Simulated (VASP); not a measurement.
# BaZrO₃: relaxation of the atoms

BaZrO₃, P1 (no. 1), 5 atoms in the cell. LAK; PAW potentials Ba_sv, Zr_sv, O (PBE set).

What the run is for: geometry.

## Input

INCAR:
```
ALGO = Normal ; EDIFF = 1E-7
EDIFFG = -0.002 ; EFERMI = MIDGAP
ENCUT = 640 ; GGA_COMPAT = False
IBRION = 2 ; ISIF = 2
ISMEAR = 0 ; KPAR = 8
LASPH = True ; LCHARG = False
LMIXTAU = True ; LREAL = False
LWAVE = False ; METAGGA = LAK
NELM = 120 ; NELMIN = 4
NSW = 120 ; PREC = Accurate
SIGMA = 0.03
```

KPOINTS:
```
Automatic mesh
0
Gamma
  5 5 5
  0 0 0
```

POSCAR:
```
BaZrO3
1.0
    4.1913400000      0.0000000000      0.0000000000
    0.0000000000      4.1913400000      0.0000000000
    0.0000000000      0.0000000000      4.1913400000
Ba Zr O
1 1 3
Direct
   -0.0068650000     -0.0016700000      0.0041750000
    0.4985830000      0.5006640000      0.4967460000
    0.5071710000      0.4969240000      0.0011960000
    0.4858860000     -0.0016490000      0.5020240000
   -0.0094040000      0.5136530000      0.5031800000
```

Commands:
```
cat potpaw_PBE.64/Ba_sv/POTCAR potpaw_PBE.64/Zr_sv/POTCAR potpaw_PBE.64/O/POTCAR > POTCAR
mpirun -np 8 vasp_std > vasp.out
```

## Result

- Ionic steps: 14
- SCF steps in all: 124

Ionic steps:

| Step | Energy (eV) | Largest force (eV/A) | SCF steps |
|---|---|---|---|
| 1 | 20.65652 | 0.4049 | 23 |
| 2 | 20.64365 | 0.1302 | 10 |
| 3 | 20.64260 | 0.1232 | 10 |
| 4 | 20.64045 | 0.0934 | 11 |
| 5 | 20.63797 | 0.0838 | 11 |
| 6 | 20.63646 | 0.0442 | 11 |
| 7 | 20.63589 | 0.0064 | 11 |
| 8 | 20.63589 | 0.0064 | 6 |
| 9 | 20.63589 | 0.0041 | 7 |
| 10 | 20.63589 | 0.0042 | 5 |
| 11 | 20.63589 | 0.0022 | 5 |
| 12 | 20.63589 | 0.0024 | 4 |
| 13 | 20.63589 | 0.0029 | 4 |
| 14 | 20.63588 | 0.0012 | 6 |

VASP 6.6.1 took 574 s on 8 cores (AMD EPYC 9R45 (Zen 5)), a shared host.
